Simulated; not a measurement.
input.yaml

```yaml
crystal:
  lattice:
    - [0.0, 1.9558504376, 1.9558504376]
    - [1.9558504376, 0.0, 1.9558504376]
    - [1.9558504376, 1.9558504376, 0.0]
  atoms:
    - { symbol: Pd, position: [0.0, 0.0, 0.0] }
hamiltonian:
  xc: r2scan
  pseudopotentials:
    kind: paw
    paw:
      Pd: "pseudopotentials/Pd.paw"
basis:
  ecutwfc: 500
  fft_grid_basis: typed
kpoints:
  mp_grid: { grid: [14, 14, 14], shift: [0, 0, 0] }
magnetization:
  spin_polarized: false
scf:
  occupations: { method: fermi_dirac, width: 0.01 }
  lower_state_search: "off"
output:
  stress: true
```

Output

```
Engine: dft, x86_64-unknown-linux-gnu
Pseudopotentials: kind: paw
Pseudopotential: Pd, paw, valence charge 18, recommended cutoff 500 eV (meta_gga) 
Functional definition: r2SCAN
  parameter k0 = 0.174
  parameter k1 = 0.065
  parameter a1 = 4.9479
  exchange = r2scan_x(k0 = k0, k1 = k1, a1 = a1)
  correlation = r2scan_c
Crystal: 1 atoms, lattice volume = 14.964 Å³
Basis set: ecut = 500 eV, 339 PW (Γ), exchange–correlation on 96×96×96 points (64 copies of the dense FFT grid, shifted against one another)
Bands: 13, of which v1, the nominal top of the filled ones, is band 9 counted from 1 (8 counted from 0)
Symmetry: 48 space group operations
Space group: Fm-3m (ITA 225), of the structure as read, at distance tolerance 2.5e-5 Å
k-points: 104 of 2744
Non-local potential: Pd, projectors of the file, l = 0: 2, l = 1: 2, l = 2: 2, l = 3: 1
PAW form: soft (Blöchl's): semilocal exchange-correlation on the pseudo side does not see the compensation charge
PAW frozen core: Pd, regenerated for the run's functional (the file was generated under x = pbe(κ = 0.804, μ = 0.2195149727645171), c = pbe(β = 0.06672455060314922))
PAW one-centre angular grid: Pd, 590 points (default); XC on 160 Gauss nodes
Initial density: superposition of atomic densities (neutral atoms: chi_scale 0, normalization atom), corrected by the library's trained network
Initial wavefunctions: pseudopotential atomic-orbital guess
Functional: x = r2scan, c = r2scan; τ floored in thin density (d = 2e-4 eV/Å³)
SCF iter   1: F=-6985.703139 eV  HF=-6985.720851 eV  |F-HF|=1.77e-2  |Δ(HF+E_count)|=         —  Δρ=2.19e-2  dr2=5.41e-2  dr2_τ=9.50e-3  ethr=1.77e-3  ⟨swp⟩=6.0  Hψ=8345  notcnv=0
SCF iter   2: F=-6985.726590 eV  HF=-6985.725278 eV  |F-HF|=1.31e-3  |Δ(HF+E_count)|=   4.43e-3  Δρ=9.40e-3  dr2=4.59e-3  dr2_τ=1.19e-3  ethr=3.01e-4  ⟨swp⟩=2.0  Hψ=2997  notcnv=0
SCF iter   3: F=-6985.725896 eV  HF=-6985.727228 eV  |F-HF|=1.33e-3  |Δ(HF+E_count)|=   1.95e-3  Δρ=4.59e-3  dr2=2.78e-3  dr2_τ=1.36e-4  ethr=2.55e-5  ⟨swp⟩=3.0  Hψ=3002  notcnv=0
SCF iter   4: F=-6985.726811 eV  HF=-6985.726849 eV  |F-HF|=3.82e-5  |Δ(HF+E_count)|=   3.79e-4  Δρ=8.92e-4  dr2=1.19e-4  dr2_τ=3.07e-6  ethr=1.55e-5  ⟨swp⟩=2.6  Hψ=2591  notcnv=0
SCF iter   5: F=-6985.726859 eV  HF=-6985.726870 eV  |F-HF|=1.10e-5  |Δ(HF+E_count)|=   2.13e-5  Δρ=3.55e-4  dr2=1.56e-5  dr2_τ=8.14e-7  ethr=6.60e-7  ⟨swp⟩=2.0  Hψ=2717  notcnv=0
SCF iter   6: F=-6985.726872 eV  HF=-6985.726874 eV  |F-HF|=1.81e-6  |Δ(HF+E_count)|=   3.46e-6  Δρ=1.42e-4  dr2=2.63e-6  dr2_τ=9.72e-8  ethr=8.67e-8  ⟨swp⟩=1.2  Hψ=1425  notcnv=0
SCF iter   7: F=-6985.726873 eV  HF=-6985.726873 eV  |F-HF|=1.33e-7  |Δ(HF+E_count)|=   4.98e-7  Δρ=3.83e-5  dr2=2.00e-7  dr2_τ=5.60e-9  ethr=1.46e-8  ⟨swp⟩=2.0  Hψ=1910  notcnv=0
SCF iter   8: F=-6985.726873 eV  HF=-6985.726873 eV  |F-HF|=9.09e-9  |Δ(HF+E_count)|=   3.44e-8  Δρ=1.03e-5  dr2=1.38e-8  dr2_τ=4.46e-10  ethr=5.56e-10  ⟨swp⟩=4.0  Hψ=4036  notcnv=0
SCF 1 converged in 8 iterations: F = -6985.726873 eV  dr2 = 1.38e-8
SCF converged after 8 iterations
Free energy (F): -6985.726873 eV
Harris-Foulkes:  -6985.726873 eV  (|F-HF|=9.09e-9)
Internal energy: -6985.726006 eV  (E = F + TS)
E sigma→0 (E₀):  -6985.726440 eV
Entropy (-TS):   -0.000867 eV (-0.867 meV/atom)
Fermi energy:    19.232479 eV
--- Per-component energies (eV) ---
  E_band       = -159.998285
  E_kinetic    = 515.312798
  E_local      = -1773.623502  (includes V_loc(G=0)·N_el)
  E_nonlocal   = 217.785135
  E_hartree    = 721.810996
  E_xc         = -160.224820
  E_vxc        = -232.347467  (∫ρ·V_xc dr)
  E_paw        = -3772.152427  (= ΣΔE_a)
  E_vpaw       = -347.828352  (= ΣTr[D̂ρ^β])
  E_aug_tail   = 0.000105  (compensation charges beyond the density's cutoff)
  E_vtau       = 17.074740  (kinetic-family band-sum trace: ∫τ·v_τ [+ j·A + Jᵃ·Aᵃ] dr)
  E_ewald      = -2734.182206
  E_core_change = -0.452087  (= ΣΔE_core)
  E_smearing   = -0.000867  (= −TS)
  E_closure    = 0.000000  (closes the sum)
  Σ components = -6985.726873   (vs F -6985.726873, Δ=0.00e0)
--- Stress (GPa, compression-positive) ---
       -0.276419      -0.000000       0.000000
        0.000000      -0.276419       0.000000
       -0.000000      -0.000000      -0.276419
  P = ⅓ Tr σ = -0.2764 GPa (-2.764 kbar)
```

Command:

```sh
dft run input.yaml --threads 2 --pin off --max-ram 5120MiB --backend cpu --events-out ev --progress --plain --runs-dir out
```

On 2 threads of AMD EPYC 7R43 64-Core Processor (Zen 3) (shared host) this took about 2.4 s of wall time and 4.1 s of CPU time, with 0.4 GiB at the peak.
